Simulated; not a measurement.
In LaS (rock salt type) the La atom of the primitive cell, with all its periodic images, is moved by 0.02 Å along x.

```xyz
2
Lattice="0.0000 2.9400 2.9400 2.9400 0.0000 2.9400 2.9400 2.9400 0.0000" Properties=species:S:1:pos:R:3 pbc="T T T"
La    0.0200    0.0000    0.0000
S     2.9400    2.9400    2.9400
```

Computed with PBE, plane waves, all-electron PAW datasets generated for the crystal, point nucleus.

Cutoff 260 eV; k-mesh 8×8×8 Γ-centred; Fermi–Dirac smearing of 0.1 eV; no spin polarisation; no spin–orbit coupling.

(1) What force results, and what does it mean for the zone-centre vibration?

## Answers

(1) The force on it along the displacement is -0.1215 eV/Å, a force constant of 6.08 eV/Å². With the reduced mass of 26.05 u the zone-centre optical mode lies at 252 cm⁻¹ (7.55 THz) in this finite-step estimate.

| atom | Fx (eV/Å) | Fy (eV/Å) | Fz (eV/Å) |
| --- | --- | --- | --- |
| La1 | -0.1215 | 0.0000 | 0.0000 |
| S2 | 0.1215 | 0.0000 | 0.0000 |

The k-mesh is modest, so these values aren't fully converged in k.
